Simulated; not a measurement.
All numbers below come from an electronic-structure code, DFT PBE, scalar-relativistic, plane waves, PAW. Settings: cutoff 420 eV, Γ-centred meshes spaced at most about 0.3 Å⁻¹, and about 0.25 Å⁻¹ or finer for metals (2π included), Gaussian smearing. No spin polarisation.

Temperature and zero-point effects are left out.

Two relaxed structures of W₂O:

A.

```
W O
1.0
    -1.59068    1.59068    5.16514
     1.59068   -1.59068    5.16514
     1.59068    1.59068   -5.16514
W O
2 1
Direct
  0.31651 0.31651 0.00000
  0.68349 0.68349 0.00000
  0.50000 0.50000 0.00000
```

B.

```
W O
1.0
     1.49111    0.86089    5.01603
    -1.49111    0.86089    5.01603
     0.00000   -1.72179    5.01603
W O
2 1
Direct
  0.76818 0.76818 0.76818
  0.23182 0.23182 0.23182
  0.00000 0.00000 0.00000
```

Question: Which is lower in energy, and by how much?

Answer: B is lower, by 22 meV/atom. A has space group I4/mmm (No. 139), 17.4 Å³/atom and no gap on its mesh; B has the anti-cadmium chloride type, space group R-3m (No. 166), 12.9 Å³/atom and no gap. Counting O atoms around W (those within 1.25 times the shortest such distance or 1.15 times the sum of covalent radii), A has W 1 and B has W 3. The denser one is the lower, and pressure would at first widen the difference. Both come from invented guesses. The lowest form computed isn't among them: it has space group P3m1 (No. 156), 15.1 Å³/atom and lies 0.32 eV/atom below the best shown.

For metals, differences of a few meV/atom aren't resolved. Spin–orbit coupling, which can matter for W, is left out. A magnetic state wasn't ruled out in cells without spin, among them I4/mmm, R-3m. Cells relaxed within their symmetry can be saddle points. Some types were kept out of the candidates beforehand, so the set may lack a known form.
